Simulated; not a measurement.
Density of states of a VCrNiPd cell (elements on a fcc lattice, relaxed), per eV and atom, broadened by Gaussian smearing of width 0.1 eV and averaged over bins of 0.4 eV, from 8 eV under the Fermi level at most up to where the solved bands end.

Theory: DFT PBE, scalar-relativistic, plane waves, PAW.

Settings: cutoff 420 eV, Γ-centred mesh 5×6×5 on the computed 12-atom cell, Gaussian smearing of 0.10 eV; collinear spin from starting moments -0.85 -0.86 -0.83 2.2 1.64 2.11 0.15 0.12 0.2 0 0 0 μB.

```
V Cr Ni Pd
1.0
    -4.03822   -3.27200   -0.23512
     0.21880    3.28831    4.08619
    -4.14597    3.14463   -4.16131
V Cr Ni Pd
3 3 3 3
Direct
  0.00128 0.99891 0.01040
  0.86900 0.13739 0.65401
  0.63870 0.37282 0.33849
  0.52784 0.99086 0.99235
  0.09883 0.38373 0.33152
  0.87261 0.63851 0.67987
  0.37457 0.11752 0.67181
  0.00140 0.48805 0.00063
  0.61755 0.88736 0.33319
  0.49982 0.48307 0.00867
  0.37382 0.61539 0.65815
  0.12165 0.88653 0.33426
```

```
E − E_F (eV) total Pd 4d Ni 3d Cr 3d V 3d
       -7.85  0.015  0.000  0.000  0.000  0.000
       -7.45  0.048  0.000  0.000  0.000  0.000
       -7.05  0.080  0.001  0.000  0.001  0.000
       -6.65  0.097  0.003  0.001  0.001  0.001
       -6.25  0.135  0.008  0.001  0.003  0.002
       -5.85  0.166  0.020  0.003  0.005  0.004
       -5.45  0.381  0.127  0.012  0.028  0.021
       -5.05  0.892  0.483  0.052  0.079  0.060
       -4.65  1.368  0.872  0.121  0.116  0.083
       -4.25  1.597  1.083  0.167  0.139  0.101
       -3.85  1.525  0.987  0.194  0.131  0.108
       -3.45  1.275  0.670  0.235  0.137  0.115
       -3.05  0.856  0.258  0.243  0.123  0.118
       -2.65  0.940  0.158  0.403  0.145  0.129
       -2.25  1.660  0.186  0.949  0.216  0.192
       -1.85  2.044  0.243  1.179  0.281  0.216
       -1.45  1.883  0.218  0.918  0.368  0.251
       -1.05  1.542  0.153  0.484  0.454  0.319
       -0.65  1.439  0.131  0.305  0.515  0.365
       -0.25  1.260  0.125  0.229  0.453  0.337
        0.15  1.098  0.103  0.192  0.348  0.348
        0.55  0.890  0.071  0.125  0.240  0.358
```

The columns after the total are the largest Löwdin projections on the valence shells of the potentials, so they needn't add up, and the weight of a shell that a potential lacks goes to other orbitals. The cell has no gap on the mesh.

The k mesh is coarse.

Cost: 2 runs of about 99 core-minutes in all (earlier runs that led there not counted), on Intel Xeon Processor @ 2.50GHz (Skylake/Cascade Lake) (shared hosts).